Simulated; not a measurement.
rocksalt-structured HgSe

Computed with an electronic-structure code (plane waves, PAW, 420 eV cutoff): PBE, scalar-relativistic, no spin polarisation, 10×10×10 k-mesh, Gaussian smearing of 0.05 eV. The datasets are the program's generated set soft_2.

```cif
data_structure
_symmetry_space_group_name_H-M 'Fm-3m'
_symmetry_Int_Tables_number 225
_cell_length_a 5.7901
_cell_length_b 5.7901
_cell_length_c 5.7901
_cell_angle_alpha 90.000
_cell_angle_beta 90.000
_cell_angle_gamma 90.000
_cell_volume 194.11
loop_
_atom_site_label
_atom_site_type_symbol
_atom_site_symmetry_multiplicity
_atom_site_Wyckoff_symbol
_atom_site_fract_x
_atom_site_fract_y
_atom_site_fract_z
_atom_site_occupancy
Hg1 Hg 4 b 0.50000 0.00000 0.00000 1
Se1 Se 4 a 0.00000 0.00000 0.00000 1
```

The start was a prototype's sites filled with these elements. The Crystallography Open Database lists the compound in space group F-43m, so this is a trial structure.

The cell above was scaled in volume, its shape and atoms being fixed by the lattice's symmetry. Energies are counted from the cell above.

Cell and atoms are those of this level's equilibrium.

```csv
V (Å³/atom),ΔE (meV/atom),P (GPa)
22.93,14.5,3.7
23.29,7.4,2.6
23.78,1.7,1.2
24.26,0.0,0.0
24.75,1.7,-1.1
25.23,?,?
25.96,18.7,-3.2
26.69,35.7,-4.2
```

**Question.** Fill in the withheld row.

**Answer.** ΔE (meV/atom): 6.5, P (GPa): -2.0.

**Question.** What do the points give for the equilibrium volume, the bulk modulus and its pressure derivative (third-order Birch–Murnaghan)?

**Answer.** V0 = 24.25 Å³/atom, B0 = 57 GPa, B0′ = 5.4.

B0·V0 = 57.4 GPa × 24.25 Å³ = 8.68 eV/atom sets the scale: near the minimum ΔE ≈ ½ B0 V0 x², with x = V/V0 − 1, and a pressure of 0.6 GPa squeezes the volume by about 1 %. At the ends of the curve: x = −5.5 % predicts 12.9 meV/atom and the run gives 14.5; x = +10.1 % predicts 43.9 meV/atom and the run gives 35.7. The curve is steeper than the parabola on the compressed side and flatter on the expanded side: the bulk modulus rises with pressure.

Spin–orbit coupling, which matters for such heavy elements, is left out. The run is a metal.

Time and hardware: 8 of the runs behind this (PBE single point; inputs of 2 atoms) took 1.3 to 9.9 s of wall time each (median 1.4 s), on 2 threads of Arm Neoverse V1. Launch command: `dft run input.yaml --threads 2 --pin off --max-ram 2662MiB --backend cpu --events-out ev --progress --plain --runs-dir out`. The hosts were shared, and the program was a development build.
